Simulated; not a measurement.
# Calculated with an electronic-structure code: TlInSe$_{2}$, settings compared

input.yaml:

```yaml
crystal:
  lattice:
    - [-4.068095, 4.068095, 3.4479]
    - [4.068095, -4.068095, 3.4479]
    - [4.068095, 4.068095, -3.4479]
  atoms:
    - { symbol: Tl, position: [0.25, 0.25, 0.0] }
    - { symbol: Tl, position: [0.75, 0.75, 0.0] }
    - { symbol: Se, position: [0.68, 0.18, 0.86] }
    - { symbol: Se, position: [0.18, 0.32, 0.5] }
    - { symbol: Se, position: [0.32, 0.82, 0.14] }
    - { symbol: Se, position: [0.82, 0.68, 0.5] }
    - { symbol: In, position: [0.75, 0.25, 0.5] }
    - { symbol: In, position: [0.25, 0.75, 0.5] }
  symmetry: { tolerance: 0.0003 }
kpoints:
  mp_grid: { grid: [4, 4, 4], shift: [0, 0, 0] }
magnetization:
  spin_polarized: false
scf:
  occupations: { method: gaussian, width: 0.0562 }
hamiltonian:
  pseudopotentials: { kind: paw }
  xc: pbe
basis:
  ecutwfc: 420
output:
  forces: true
  stress: true
  eigenvalues: true
```

Run with:

```bash
dft run input.yaml --threads 1 --pin off --max-ram 2560MiB --backend cpu --events-out ev --progress --plain --runs-dir out
```

Origin of the cell: a known structure type with other elements, at an estimated volume, so it need not be a known compound.

Output of this run (shortened):

```
Pseudopotentials: kind: paw
Pseudopotential: Tl, paw, valence charge 13, recommended cutoff 420 eV (normal), Tl.paw
Pseudopotential: Se, paw, valence charge 16, recommended cutoff 420 eV (normal), Se.paw
Pseudopotential: In, paw, valence charge 13, recommended cutoff 420 eV (normal), In.paw
Functional definition: PBE
  exchange = pbe_x(kappa = kappa, mu = beta*pi^2/3)
  correlation = pbe_c(beta = beta)
Crystal: 8 atoms, lattice volume = 228.243 Å³
Basis set: ecut = 420 eV, 4439 PW (Γ), exchange–correlation on 90×90×90 points (8 copies of the dense FFT grid, shifted against one another)
Bands: 70, of which v1, the nominal top of the filled ones, is band 58 counted from 1 (57 counted from 0)
Symmetry: 16 space group operations
Space group: I4/mcm (ITA 140), of the structure as read, at distance tolerance 1.8e-3 Å
[… 7 lines left out …]
Initial density: superposition of atomic densities (neutral atoms: chi_scale 0, normalization atom), corrected by the library's trained network
Functional: x = pbe(κ = 0.804, μ = 0.219515), c = pbe(β = 0.066725)
SCF iter   1: F=—  HF=-55964.418765 eV  Δρ=8.03e-4  dr2=8.29e-4  defer=9
SCF iter   2: F=—  HF=-55964.416626 eV  Δρ=4.21e-4  dr2=1.95e-4  defer=19
SCF iter   3: F=—  HF=-55964.416790 eV  Δρ=2.48e-4  dr2=6.71e-5  defer=3
SCF iter   4: F=—  HF=-55964.416877 eV  Δρ=8.15e-5  dr2=1.01e-5  defer=3
SCF iter   5: F=—  HF=-55964.416874 eV  Δρ=2.92e-5  dr2=1.43e-6  defer=3
SCF iter   6: F=-55964.416874 eV  HF=-55964.416874 eV  Δρ=4.81e-6  dr2=4.77e-8
SCF 1 converged in 6 iterations: F = -55964.416874 eV  dr2 = 4.77e-8
SCF converged after 6 iterations
Free energy (F): -55964.416874 eV
Harris-Foulkes:  -55964.416874 eV  (|F-HF|=5.97e-8)
Internal energy: -55964.416874 eV  (E = F + TS)
E sigma→0 (E₀):  -55964.416874 eV
Fermi energy:    8.068332 eV
--- Per-component energies (eV) ---
  E_band       = -1674.456884
  E_kinetic    = 1619.970990
  E_local      = -14412.743222  (includes V_loc(G=0)·N_el)
  E_nonlocal   = -1011.274783
  E_hartree    = 6638.670802
  E_xc         = -1307.476556
  E_vxc        = -873.048686  (∫ρ·V_xc dr)
  E_paw        = -36282.246015  (= ΣΔE_a)
  E_vpaw       = -274.679886  (= ΣTr[D̂ρ^β])
  E_aug_tail   = -0.002292  (compensation charges beyond the density's cutoff)
  E_ewald      = -11209.315798
  E_smearing   = -0.000000  (= −TS)
  Σ components = -55964.416874   (vs F -55964.416874, Δ=0.00e0)
--- Forces (eV/Å), atoms counted from 1 ---
  atom   1  Tl     0.000000     0.000000     0.000000
  atom   2  Tl     0.000000     0.000000     0.000000
  atom   3  Se    -0.391969    -0.391969    -0.000000
  atom   4  Se     0.391969    -0.391969     0.000000
  atom   5  Se     0.391969     0.391969    -0.000000
  atom   6  Se    -0.391969     0.391969     0.000000
  atom   7  In     0.000000     0.000000     0.000000
  atom   8  In     0.000000     0.000000     0.000000
  max |Σ_I F_I| component: 1.11e-16 eV/Å
--- Stress (GPa, compression-positive) ---
       -0.267341       0.000000      -0.000000
        0.000000      -0.267341      -0.000000
        0.000000      -0.000000      -0.100942
  P = ⅓ Tr σ = -0.2119 GPa (-2.119 kbar)
```

The same input was run again with these changes:

1. `scf.mixing.algorithm` default → broyden; `scf.mixing.beta` default → 0.5; `kpoints.mp_grid.grid` [4, 4, 4] → [5, 5, 5]
2. `scf.occupations.method` gaussian → methfessel_paxton; `scf.occupations.width` 0.0562 → 0.005; `basis.ecutwfc` 420 → "22.0 Ry"; `kpoints.mp_grid.grid` [4, 4, 4] → [3, 3, 3]
3. `basis.ecutwfc` 420 → "25.7 Ry"

| run | end | SCF iterations | P (GPa) | max force component (eV/Å) | moment (μB) | ΔE(σ→0) (meV/atom) |
| --- | --- | --- | --- | --- | --- | --- |
| base | converged | 6 | -0.21 | 0.392 | – | 0 |
| 1 | converged | 7 | -0.22 | 0.391 | – | -0.36 |
| 2 | converged | 6 | -0.22 | 0.390 | – | 45.28 |
| 3 | converged | 6 | -0.20 | 0.391 | – | 1.62 |

Energies are compared only where functional, datasets, charge and starting cell are the same.

Not properties of the system: run 2 (too coarse or loose: `basis.ecutwfc` = "22.0 Ry", `kpoints.mp_grid.grid` = [3, 3, 3]).

Caveats of the base run: no spin-orbit coupling, though heavy elements are present.

Run 2: the cutoff lies below the datasets' advice.
Run 3: the cutoff lies below the datasets' advice.

The base run took 7.6 s of wall time on 1 CPU thread(s) of a shared host, from the program's own first density.
